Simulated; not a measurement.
## From a trial cell to the properties of GdS (rocksalt structure, lowered slightly to R-3m when read at 0.01 Å)

Method: PBE, scalar-relativistic; collinear spin; PAW, 420 eV, Γ-centred 10×10×5 mesh, 0.05 eV Gaussian smearing. The datasets are the program's generated set soft_2.

The cell was built from a prototype; rock salt is the usual structure of such lanthanide and actinide compounds.

The start:

```
CELL_PARAMETERS angstrom
0.00000 2.78800 2.78800
2.78800 0.00000 2.78800
2.78800 2.78800 0.00000
ATOMIC_POSITIONS crystal
Gd 0.50000 0.50000 0.50000
S 0.00000 0.00000 0.00000
```

Starting moments (μB, in the order of the atoms): 7.0, 0.0.

The runs in order:

```csv
run,level,k-mesh,kind,V (Å³/atom),P (GPa),E − E(final) (meV/atom),gap on the mesh (eV),largest moment (μB)
1,PBE,10×10×10,fixed cell,21.67,1.6,18.3,metal,6.74
2,PBE,10×10×10,fixed cell,21.90,0.7,16.7,metal,6.74
3,PBE,10×10×10,fixed cell,22.07,0.0,16.4,metal,6.74
4,PBE,10×10×5,"shape and atoms relaxed, volume fixed, new magnetic order",22.07,-0.1,0.0,metal,6.84
5,PBE,10×10×5,"shape and atoms relaxed, volume fixed, new magnetic order",21.99,0.3,0.0,metal,6.84
6,PBE,10×10×5,"shape and atoms relaxed, volume fixed, new magnetic order",22.05,0.0,0.0,metal,6.84
```

Cell and atoms are those of this level's equilibrium.

The final structure (symmetry read at 0.01 Å). Symmetry: R-3m, No. 166, trigonal system. Conventional cell: a = 3.960 Å, b = 3.960 Å, c = 9.742 Å, α = 90.00°, β = 90.00°, γ = 120.00°. Gd (site symmetry -3m) is surrounded by 6 S at 2.80 Å. Around S (site symmetry -3m) lie 6 Gd at 2.80 Å. (Shells end 15 % past the nearest neighbour.)

- Among 5 magnetic starts the lowest energy, to 0.5 meV/atom, came from: antiferromagnetic, doubled cell, propagation vector (0, 0, 1/2). The next state (antiferromagnetic, doubled cell, propagation vector (0, 1/2, 1/2)) lies 12.9 meV/atom higher.
- At the final geometry the gap, band path included, is zero (metallic) and the site spin moments are Gd 6.84, -6.84 μB.
- The equation of state gives B0 = 83 GPa and B0′ = 4.6.
- Against the elements' standard states, run alike and uncorrected, the formation energy is -2.10 eV/atom.
- The runs in the table took roughly 3 core-minutes.

Without a U the 4f levels of Gd lie too near the Fermi level, so their share of the states there, and what hangs on it, is overstated. No spin–orbit coupling, a notable omission for heavy elements. The run wasn't fully tested for a lower electronic state. Site moments are of spin, integrated over atomic spheres.
